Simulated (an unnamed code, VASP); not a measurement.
Ca4F: VASP beside the unnamed code

Contents of INCAR:

```
SYSTEM = Ca4F
ALGO = Normal ; EDIFF = 1E-6
EDIFFG = -0.04 ; ENCUT = 600
GGA = PE ; IBRION = 2
ISIF = 3 ; ISMEAR = 0
LASPH = .True. ; LCHARG = .False.
LREAL = .False. ; LWAVE = .False.
NELM = 100 ; NSW = 90
PREC = Accurate ; SIGMA = 0.1
```

Contents of KPOINTS:

```
k-points
0
Gamma
  4 4 4
  0 0 0
```

Contents of POSCAR:

```
Ca4F
1.0
    0.0000000000      3.8617020200      3.8617020200
    3.8617020200      0.0000000000      3.8617020200
    3.8617020200      3.8617020200      0.0000000000
Ca F
4 1
Direct
    0.3763068000      0.3763068000      0.3763068000
    0.3763068000      0.3763068000      0.8710795900
    0.3763068000      0.8710795900      0.3763068000
    0.8710795900      0.3763068000      0.3763068000
    0.5000000000      0.5000000000      0.5000000000
```

Input for the unnamed code:

```yaml
crystal:
  lattice:
    - [0.0, 3.86170202, 3.86170202]
    - [3.86170202, 0.0, 3.86170202]
    - [3.86170202, 3.86170202, 0.0]
  atoms:
    - { symbol: Ca, position: [0.3763068, 0.3763068, 0.3763068] }
    - { symbol: Ca, position: [0.3763068, 0.3763068, 0.87107959] }
    - { symbol: Ca, position: [0.3763068, 0.87107959, 0.3763068] }
    - { symbol: Ca, position: [0.87107959, 0.3763068, 0.3763068] }
    - { symbol: F, position: [0.5, 0.5, 0.5] }
basis:
  ecutwfc: 420
kpoints:
  mp_grid: { grid: [4, 4, 4] }
hamiltonian:
  xc: pbe
scf:
  occupations: { method: gaussian, width: 0.1 }
  lower_state_search: "off"
output:
  forces: true
  stress: true
  eigenvalues: true
relax:
  adjacent_minimum: "off"
  f_tol: 0.04
  max_steps: 70
  cell: { stress_tol: 0.4 }
```

Alike in both runs: task relaxation of cell and atoms; functional PBE; k mesh 4 × 4 × 4; occupations gaussian, width 0.1 eV; no spin polarisation.

|  | VASP | unnamed code |
| --- | --- | --- |
| version | VASP 6.6.1 | unnamed code |
| potentials or method | VASP PAW PBE potentials, release 64 (Ca_sv, F) | scalar-relativistic, plane waves, PAW |
| plane-wave cutoff (eV) | 600 | 420 |
| valence electrons in the cell | 47 | 47 |

```tsv
	VASP	unnamed code	unnamed code less VASP
gap on the k mesh at the Fermi level, each at its own relaxed structure (eV)	none	none	-
relaxed volume (Å³/atom)	52.59	61.61	+9.016
relaxed cell length with the largest relative difference (Å)	7.191	7.581	+0.3895
energy change over the relaxation (meV/atom)	-3775	-3865	-90.2
```

A gap of «none» marks a metal or a gap that the smearing closes. One of these differences is far larger than is usual between the two programs; its cause wasn't traced.

Caveats: the volume moved by over 15 %; an odd number of electrons without spin polarisation forces a metal; a magnetic or distorted state may lie lower.

How long it took:

|  | VASP | unnamed code |
| --- | --- | --- |
| wall time | not given | 75 s |
| run on | 1 core | 1 thread |
| processor | AMD EPYC 7R43 (Zen 3) | Intel Xeon Platinum 8488C (Sapphire Rapids) |
| launch command | `mpirun -np 1 vasp_std > vasp.out` | `dft run input.yaml --threads 1 --pin off --max-ram 2048MiB --backend cpu --events-out ev --progress --plain --runs-dir out` |

Each time is that of a single run on a host shared with other jobs, which can slow it. The unnamed code's time covers its whole relaxation, of 16 steps. The unnamed code was a development build. These times show the scale of the cost.
